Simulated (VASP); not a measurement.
# VASP 6.6.1 run: AgBr

INCAR

```
NELM = 83
ISIF = 2
LCHARG = .FALSE.
ISMEAR = -1
PREC = Accurate
LDAUU = 8.0 0
LDAUTYPE = 2
GGA = PE
LDAU = .TRUE.
SIGMA = 0.02
LDAUL = 2 -1
NBANDS = 16
NSW = 0
LDAUJ = 0 0
EDIFF = 1E-7
LWAVE = .FALSE.
IVDW = 10
IBRION = -1
LMAXMIX = 4
ENCUT = 450
LASPH = .TRUE.
LREAL = .FALSE.
```

KPOINTS

```
KPOINTS created by Atomic Simulation Environment
0
Gamma
8 8 8
0 0 0
```

POSCAR

```
Ag Br
 1.0000000000000000
     0.0000000000000000    2.9361243562000001    2.9361243562000001
     2.9361243562000001    0.0000000000000000    2.9361243562000001
     2.9361243562000001    2.9361243562000001    0.0000000000000000
 Ag  Br
   1   1
Cartesian
  0.0000000000000000  0.0000000000000000  0.0000000000000000
  2.9361243562000001  2.9361243562000001  2.9361243562000001
```

The recommended PBE PAW datasets give the neutral cell 18 valence electrons.

Command

```
mpirun -np 1 vasp_std
```

Problem. Predict the outcome of this run.

Solution. It converged. Results: gap between bands v and c on the k mesh 1.86 eV; least direct gap on the k mesh 2.61 eV; pressure -3.2 GPa. Band v is the last that the valence electrons fill when counted band by band, and c is the next.

OSZICAR

```
N       E                     dE             d eps       ncg     rms          rms(c)
DAV:   1     0.949191106569E+02    0.94919E+02   -0.79295E+03   960   0.879E+02
DAV:   2    -0.410556520326E-01   -0.94960E+02   -0.89521E+02  1144   0.206E+02
DAV:   3    -0.323786424428E+01   -0.31968E+01   -0.31918E+01  1120   0.389E+01
DAV:   4    -0.325433768525E+01   -0.16473E-01   -0.16473E-01  1240   0.310E+00
DAV:   5    -0.325450381849E+01   -0.16613E-03   -0.16613E-03  1088   0.298E-01    0.478E+00
DAV:   6    -0.325133221758E+01    0.31716E-02   -0.64362E-02  1056   0.264E+00    0.310E+00
DAV:   7    -0.327639918988E+01   -0.25067E-01   -0.53277E-02   968   0.197E+00    0.788E-01
DAV:   8    -0.327964642891E+01   -0.32472E-02   -0.43812E-03  1152   0.542E-01    0.161E-01
DAV:   9    -0.328001254280E+01   -0.36611E-03   -0.32735E-04  1168   0.142E-01    0.419E-02
DAV:  10    -0.328006327760E+01   -0.50735E-04   -0.35168E-05  1168   0.488E-02    0.253E-02
DAV:  11    -0.328007891281E+01   -0.15635E-04   -0.17797E-05  1112   0.281E-02    0.312E-03
DAV:  12    -0.328007938614E+01   -0.47333E-06   -0.60026E-07  1208   0.751E-03    0.128E-03
DAV:  13    -0.328007950126E+01   -0.11512E-06   -0.15680E-07  1048   0.332E-03    0.314E-04
DAV:  14    -0.328007950382E+01   -0.25600E-08   -0.11357E-08   808   0.906E-04
   1 F= -.38927952E+01 E0= -.38927952E+01  d E =-.152546E-10
```

On sound settings PBE gives a gap of 0.69 eV on its mesh and a pressure of -0.6 GPa for the intended cell.

The VASP run behind this (2 atoms in its input) took 9.9 s on one MPI rank of Intel Xeon 6975P-C. The host was shared with other jobs, which can slow a run.
